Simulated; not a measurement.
A trial structure of Sb3Se2 was built thus: random cell by space group and Wyckoff sites (P4mm, No. 99). Lengths were set from tabulated atomic sizes, so they are only a guess.

```
CELL_PARAMETERS angstrom
4.97719 0.00000 0.00000
0.00000 4.97719 0.00000
0.00000 0.00000 6.70792
ATOMIC_POSITIONS crystal
Sb 0.50000 0.50000 0.00239
Sb 0.50000 0.00000 0.16969
Sb 0.00000 0.50000 0.16969
Se 0.00000 0.00000 0.86641
Se 0.50000 0.50000 0.56796
```

Theory: DFT PBE, scalar-relativistic, plane waves, PAW. Cutoff 420 eV, Gaussian smearing, Γ-centred meshes. Cell and atoms relax first on a coarse mesh, the cell is then made exact in the group found at 0.06 to 0.08 Å, and last on a converged mesh; the steps can't lower the symmetry of their start. No spin polarisation.

A guess keeps its type if space group and coordination stay and the shape of the cell changes little (axis ratios within about 15 %, angles within 6°); the volume may change.

Task: Does it keep its structure type, or change into something else?

Result: It doesn't keep its type. The symmetry stays P4mm (No. 99). The volume per atom grows by 6.9 %, from 33.2 to 35.5 Å³. The shortest distance goes from 2.73 Å (Sb–Sb) to 2.83 Å (Sb–Se). The ratio c/a of the conventional cell changes by a factor of 0.80. Counting neighbours within 15 % of an atom's shortest distance, the start has Sb 2/5, Se 1/8 and the end Sb 6, Se 4/6. In detail, at the end Sb on a site of symmetry 4mm is surrounded by 2 Se at 2.93–2.98 Å and 4 Sb at 3.16 Å; around Sb on a site of symmetry 2mm lie 2 Se at 2.83 Å, 2 Se at 3.08 Å and 2 Sb at 3.16 Å; Se on its first site has 4 Sb at 2.83 Å; 1 more site not described.

```xyz
5
Lattice="5.4793 0.0000 0.0000 0.0000 5.4793 0.0000 0.0000 0.0000 5.9149" Properties=species:S:1:pos:R:3 pbc="T T T"
Sb    2.7397    2.7397    5.1527
Sb    2.7397    0.0000    0.8027
Sb    0.0000    2.7397    0.8027
Se    0.0000    0.0000    1.5278
Se    2.7397    2.7397    2.2197
```

The last run used a 6×6×6 mesh for its 5-atom cell and Gaussian smearing of 0.10 eV. Spin–orbit coupling, which can matter for Sb, is left out. An odd number of electrons in the primitive cell allows no gap without spin; a larger cell or a magnetic state could open one. Symmetry constrained the relaxation, so the result can be a saddle point. Another cell of the same search, in R-3m, lies 174 meV/atom lower, so this cell isn't the stable form at this level.

In counts of neighbours, a slash parts the counts of unlike sites.

Time and hardware: 3 of the runs behind this (PBE cell relaxation; inputs of 5 atoms) needed 50 s to 3.3 min of wall time each, on one thread of Intel Xeon 6975P-C (Granite Rapids). Launch command: `dft run input.yaml --threads 1 --pin off --max-ram 2560MiB --backend cpu --events-out ev --progress --plain --runs-dir out`. The hosts were shared with other jobs. The program was a development build.
